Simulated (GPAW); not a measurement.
A run of GPAW 26.7.0 is set up as follows.

run.py

```python
from ase.dft.bandgap import bandgap
from ase.io import read, write
from ase.units import GPa
from gpaw import GPAW, PW

atoms = read('POSCAR')

calc = GPAW(mode=PW(600),
            xc='RPBE',
            kpts={'size': (8, 8, 8), 'gamma': True},
            occupations={'name': 'fermi-dirac', 'width': 0.05},
            nbands=18,
            convergence={'density': 1e-05, 'energy': 1e-05},
            maxiter=150,
            txt='gpaw.txt')
atoms.calc = calc
energy = atoms.get_potential_energy()
forces = atoms.get_forces()
stress = atoms.get_stress()
calc.write('gs.gpw')
write('result.traj', atoms)
print(f'Energy: {energy:.6f} eV')
print('Forces (eV/A):')
print(forces.round(4))
print('Stress (GPa):', (stress / GPa).round(3))
print('Fermi level:', round(calc.get_fermi_level(), 4), 'eV')
print(f'Gap: {bandgap(calc)[0]:.4f} eV, direct: {bandgap(calc, direct=True)[0]:.4f} eV')

path = atoms.cell.bandpath('GXWKGLUWLK,UX', npoints=60, eps=1e-4)
bs_calc = calc.fixed_density(kpts=path, symmetry='off', nbands=29,
                             convergence={'bands': 'CBM+6.0', 'eigenstates': 1e-6}, txt='bands.txt')
bs = bs_calc.band_structure()
bs.write('bs.json')
print(f'Gap on the path: {bandgap(bs_calc)[0]:.4f} eV')
```

POSCAR

```
SnGe
1.0
    0.0000000000      2.9011000000      2.9011000000
    2.9011000000      0.0000000000      2.9011000000
    2.9011000000      2.9011000000      0.0000000000
Sn Ge
1 1
Direct
    0.5000000000      0.5000000000      0.5000000000
    0.0000000000      0.0000000000      0.0000000000
```

Potentials or basis: the program's PAW data sets (release 1.2.1) made for this functional, pw.

Run with:

```bash
$ OMP_NUM_THREADS=1 python run.py
```

(1) What does it give for the pressure?

(2) Estimate the band gap along the path.

Answers

(1) 1.3 GPa.

(2) none (metal or under the smearing width).

Caveat: spin-orbit coupling is left out, which moves the levels of the heavy elements.

The RPBE band structure behind this (2 atoms in its input) took 21 s (wall time) on one thread of Intel Xeon 6975P-C (Granite Rapids). The host was shared with other jobs.
